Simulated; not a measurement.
Below is a relaxed structure of Zr3F2. The cell was found from a structure generator's guess, not taken from experiment.

All numbers below come from DFT PBE, scalar-relativistic, plane waves, PAW. Cutoff 420 eV, Γ-centred mesh, Gaussian smearing, no spin polarisation.

```cif
data_structure
_symmetry_space_group_name_H-M 'P 1'
_symmetry_Int_Tables_number 1
_cell_length_a 4.5992
_cell_length_b 4.5992
_cell_length_c 4.5992
_cell_angle_alpha 79.300
_cell_angle_beta 79.300
_cell_angle_gamma 79.300
_cell_volume 92.77
loop_
_atom_site_label
_atom_site_type_symbol
_atom_site_fract_x
_atom_site_fract_y
_atom_site_fract_z
_atom_site_occupancy
Zr1 Zr 0.50000 0.50000 0.00000 1
Zr2 Zr 0.00000 0.50000 0.50000 1
Zr3 Zr 0.50000 0.00000 0.50000 1
F1 F 0.50000 0.50000 0.50000 1
F2 F 0.00000 0.00000 0.00000 1
```

Energies over the elements count from the elements' standard structures at the same level (F₂ as a molecule), with no fitted energy shifts.

(1) Find its symmetry and describe it.

(2) How far does it lie from the elements in energy?

(3) Is it a metal?

Answers

(1) R-3m (No. 166). Conventional cell: a = 5.869 Å, c = 9.329 Å. Zr has 2 F at 2.30 Å, 4 Zr at 2.93 Å and 2 F at 2.93 Å; F on its first site is surrounded by 6 Zr at 2.30 Å; around F on its second site lie 6 Zr at 2.93 Å.

(2) −0.46 eV/atom.

(3) Yes, bands cross the Fermi level on the 12×12×12 mesh.

The last run used a 12×12×12 mesh for its 5-atom cell and Gaussian smearing of 0.10 eV. A structure relaxed within its symmetry needn't be a true minimum. Another cell of Zr3F2 relaxed alike, in R32, lies 0.55 eV/atom lower, so this cell isn't the stable form at this level.

Wall time of the runs with 5 atoms in the input, where recorded: PBE single point (2 runs), 7.7 to 31 s each; PBE cell relaxation (3 runs), 92 s to 5.8 min each. They ran on one thread of Intel Xeon Platinum 8259CL (Skylake/Cascade Lake). Launch command: `dft run input.yaml --threads 1 --pin off --max-ram 2560MiB --backend cpu --events-out ev --progress --plain --runs-dir out`. Each time covers all that its run computed. The hosts were shared, and the program was a development build.
